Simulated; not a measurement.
A trial cell of SrPr3Hg, before relaxation:

```yaml
crystal:
  lattice:
    - [5.20498, 0.00000, 0.00000]
    - [0.00000, 5.20498, 0.00000]
    - [0.00000, 0.00000, 5.20498]
  atoms:
    - { symbol: Sr, position: [0.50000, 0.50000, 0.50000] }
    - { symbol: Pr, position: [0.50000, 0.00000, 0.00000] }
    - { symbol: Pr, position: [0.00000, 0.50000, 0.00000] }
    - { symbol: Pr, position: [0.00000, 0.00000, 0.50000] }
    - { symbol: Hg, position: [0.00000, 0.00000, 0.00000] }
```

Computed with DFT PBE, scalar-relativistic, plane waves, PAW, and for the lanthanide a 4f-in-core norm-conserving potential. Cutoff 660 eV, Gaussian smearing, Γ-centred meshes. Cell and atoms relax first on a coarse mesh and then on a finer one. In between, the cell is made exact in the group found at 0.06 Å. In metals the finer mesh still leaves noise of several meV/atom or more. The steps can't lower the symmetry of their start. No spin polarisation.

A guess keeps its type if space group and coordination stay and the shape of the cell changes little (axis ratios within about 15 %, angles within 6°); the volume may change.

Task: Does this structure survive the relaxation?

Result: It keeps its type: symmetry leaves only the cell edge free. The symmetry stays Pm-3m (No. 221). The end has the antiperovskite type. The volume per atom grows by 53.1 %, from 28.2 to 43.2 Å³. The shortest distance goes from 2.60 Å (Pr–Hg) to 3.00 Å (Pr–Hg). Counting neighbours within 15 % of an atom's shortest distance, the start has Hg 6, Pr 2, Sr 12 and the end Hg 6, Pr 2, Sr 12.

Energies over the elements count from the elements' standard structures at the same level, with no fitted energy shifts. The references include crystalline Hg.

Task: At what energy does it end?

Result: +0.12 eV/atom. A positive value: parting into the elements would lower its energy.

The last run used a 6×6×6 mesh for its 5-atom cell and Gaussian smearing of 0.10 eV. These runs have no spin–orbit coupling, which can matter for Hg. A structure relaxed within its symmetry needn't be a true minimum.

The lanthanide is trivalent by construction, without f bands, f moments or other valences. The reference runs of the other elements, and any phases without the lanthanide, used 420 eV, which shifts energies against them by under 10 meV/atom. The lanthanide's reference is the lowest of its hcp, dhcp and fcc cells.

Wall time of the runs with 5 atoms in the input, where recorded: PBE single point, 14 s; PBE cell relaxation (2 runs), 2.1 to 2.2 min each. They ran on one thread of Intel Xeon at 2.5 GHz (Skylake/Cascade Lake). Launch command: `dft run input.yaml --threads 1 --pin off --max-ram 2560MiB --backend cpu --events-out ev --progress --plain --runs-dir out`. The times give a sense of scale, and aren't a controlled comparison. The hosts were shared, and the program was a development build.
